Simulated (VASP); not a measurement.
**SnS: density of states with LDA**

Crystal: SnS.

```
Sn S
1.0
     3.79884    0.00000    0.00000
     0.00000    1.89841    3.50987
     0.00000   -1.89841    3.50987
Sn S
1 1
Cartesian
  0.0000 0.0000 3.5502
  0.0000 0.0000 1.6339
```

The cell was built by a generator and needn't be a form met in nature.

* Program: VASP 6.6.1
* Task: density of states
* Functional: LDA
* Potentials or basis: VASP PAW LDA potentials, release 64 (Sn_d, S)
* Cutoff: 520 eV
* k mesh: 7 × 8 × 8
* Occupations: gaussian, width 0.02 eV
* Spin: no spin polarisation
* k mesh for the DOS: 11 × 12 × 12
* Occupations for the DOS: tetrahedron
* Further INCAR settings: ALGO = Normal; EDIFF = 1e-07

```yaml
Valence_electrons_inside_the_program's_atomic_spheres: Sn 12.85; S 3.90
```

Levels at points of the mesh, in eV from the Fermi level:
```tsv
k point	band 7	band 8	band 9	band 10	band 11	band 12	band 13	band 14
(0.00, 0.00, 0.00)	-5.91	-4.15	-3.59	-3.37	0.88	3.04	3.44	5.63
(0.00, 0.50, 0.00)	-9.39	-6.07	-3.17	-2.43	3.00	3.59	4.85	7.58
(0.00, 0.50, 0.50)	-10.78	-5.37	-2.84	-0.07	1.66	3.24	4.85	6.62
```

States per cell in windows of 1 eV (zero at the Fermi level; states under -8 eV left out):
| from (eV) | total | S2_p | Sn1_p | Sn1_d | Sn1_s | S2_s | S2_d |
| --- | --- | --- | --- | --- | --- | --- | --- |
| -8.0 | 0.42 | 0.13 | 0.07 | 0.01 | 0.08 | 0.02 | 0.00 |
| -7.0 | 0.99 | 0.36 | 0.24 | 0.02 | 0.04 | 0.01 | 0.00 |
| -6.0 | 1.20 | 0.45 | 0.22 | 0.03 | 0.02 | 0.01 | 0.00 |
| -5.0 | 1.15 | 0.47 | 0.12 | 0.04 | 0.01 | 0.01 | 0.00 |
| -4.0 | 0.78 | 0.37 | 0.06 | 0.03 | 0.01 | 0.00 | 0.00 |
| -3.0 | 0.18 | 0.04 | 0.02 | 0.01 | 0.03 | 0.02 | 0.00 |
| -2.0 | 0.93 | 0.13 | 0.18 | 0.04 | 0.15 | 0.06 | 0.00 |
| -1.0 | 0.91 | 0.16 | 0.20 | 0.04 | 0.09 | 0.03 | 0.00 |
| 0.0 | 0.88 | 0.13 | 0.22 | 0.03 | 0.07 | 0.02 | 0.00 |
| 1.0 | 1.01 | 0.15 | 0.30 | 0.04 | 0.06 | 0.02 | 0.00 |
| 2.0 | 0.83 | 0.11 | 0.20 | 0.04 | 0.03 | 0.02 | 0.00 |
| 3.0 | 1.37 | 0.18 | 0.22 | 0.10 | 0.04 | 0.02 | 0.00 |
| 4.0 | 1.23 | 0.12 | 0.18 | 0.09 | 0.03 | 0.01 | 0.00 |
| 5.0 | 1.21 | 0.09 | 0.16 | 0.09 | 0.01 | 0.01 | 0.00 |
| 6.0 | 1.24 | 0.10 | 0.13 | 0.11 | 0.01 | 0.01 | 0.00 |
| 7.0 | 0.23 | 0.02 | 0.02 | 0.02 | 0.00 | 0.00 | 0.00 |

It took 3.5 min on 1 thread of Intel(R) Xeon(R) Platinum 8375C CPU @ 2.90GHz (Ice Lake), with other jobs on the host, peak memory 0.29 GiB.
